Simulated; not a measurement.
## Calculated with an electronic-structure code: VO₂, relaxation

Launch command:

```bash
dft run input.yaml --threads 2 --pin off --max-ram 4096MiB --backend cpu --events-out ev --progress --plain --runs-dir out
```

input.yaml:

```yaml
crystal:
  lattice:
    - [4.61203201, 0.0, 0.0]
    - [0.0, 4.61203201, 0.0]
    - [0.0, 0.0, 3.03172697]
  atoms:
    - { symbol: V, position: [0.0, 0.0, 0.0], spin: 1.0 }
    - { symbol: V, position: [0.5, 0.5, 0.5], spin: 1.0 }
    - { symbol: O, position: [0.304, 0.304, 0.0] }
    - { symbol: O, position: [0.696, 0.696, 0.0] }
    - { symbol: O, position: [0.804, 0.196, 0.5] }
    - { symbol: O, position: [0.196, 0.804, 0.5] }
kpoints:
  mp_grid: { grid: [5, 5, 8], shift: [0, 0, 0] }
magnetization:
  spin_polarized: true
scf:
  occupations: { method: fermi_dirac, width: 0.0956 }
  lower_state_search: "off"
hamiltonian:
  pseudopotentials: { kind: paw }
  xc: pbe
  hubbard:
    projectors: all-electron-ortho-atomic
    sites: [{ species: V, l: d, u_eff: 5.46 }]
basis:
  ecutwfc: 420
  fft_grid_basis: typed
relax:
  max_steps: 60
  cell: { p_target: 5.0 }
  f_tol: 0.03
output:
  forces: true
  stress: true
  eigenvalues: true
  bader: true
  populations: true
  elf: true
  write_potential: true
  volumetric_format: npy
  dos:
    e_range: [-12, 8]
    de: 0.05
    projected: { site_lists: { O: [O], V: [V] } }
checkpoint:
  read: saved_state
```

Origin of the cell: a known structure type with other elements, at an estimated volume, so it need not be a known compound.

The saved state is a converged single point of the same cell, with its larger moments on V1 up, V2 up.

Steps («new basis» is an SCF on plane waves selected anew at the same cell):

```
step  ΔH (meV/atom)  max force component (eV/Å)  P (GPa)  volume (Å³)  SCF iterations   step was
   1            0.0                       0.181    -9.51        64.49              10   accepted
   2          -37.7                       0.282     0.91        61.30               9   accepted
   3          -45.0                       0.136     6.56        59.79               7   accepted
   4          -45.8                       0.041     5.35        60.02               7   accepted
   5          -45.8                       0.005     5.04        60.09               6   accepted
   6          -45.8                       0.000     5.00        60.10               5   accepted
   7          -43.4                       0.000     4.54        60.10               8  new basis
   8          -43.6                       0.000     5.00        59.99               5   accepted
   9          -43.5                       0.000     4.99        59.99               7  new basis
```

Before:

Space group P4_2/mnm (No. 136); the run's cell has a = 4.612 Å, b = 4.612 Å, c = 3.032 Å, α = 90.00°, β = 90.00°, γ = 90.00°. Shortest distances: O–V 1.98 Å, O–O 2.56 Å, V–V 3.03 Å.

After:

Space group P4_2/mnm (No. 136); the run's cell has a = 4.454 Å, b = 4.454 Å, c = 3.024 Å, α = 90.00°, β = 90.00°, γ = 90.00°. Shortest distances: O–V 1.89 Å, O–O 2.52 Å, V–V 3.02 Å.

```xyz
6
Lattice="4.4536 0.0000 0.0000 0.0000 4.4536 0.0000 0.0000 0.0000 3.0243" Properties=species:S:1:pos:R:3 pbc="T T T"
V     0.0000    0.0000    0.0000
V     2.2268    2.2268    1.5122
O     1.3351    1.3351    0.0000
O     3.1185    3.1185    0.0000
O     3.5619    0.8917    1.5122
O     0.8917    3.5619    1.5122
```

- Enthalpy lowered by: 43.5 meV/atom
- Volume change: -6.98 %
- Final pressure: 4.99 GPa
- Relaxation steps listed: 9
- Gap on the mesh: 1.25 eV
- Site moments at the end (small spheres, which read low): V1 +0.9, V2 +0.9 μB
- Total moment: 2.00 μB

Caveats: the magnetic state was chosen at the start cell and may not be the lowest after relaxing; the relaxation held the start's symmetry, so the end may be a saddle point.

The run took 61 s on 2 threads of Arm Neoverse V2 (shared host), peak memory 0.46 GiB, from a saved density.
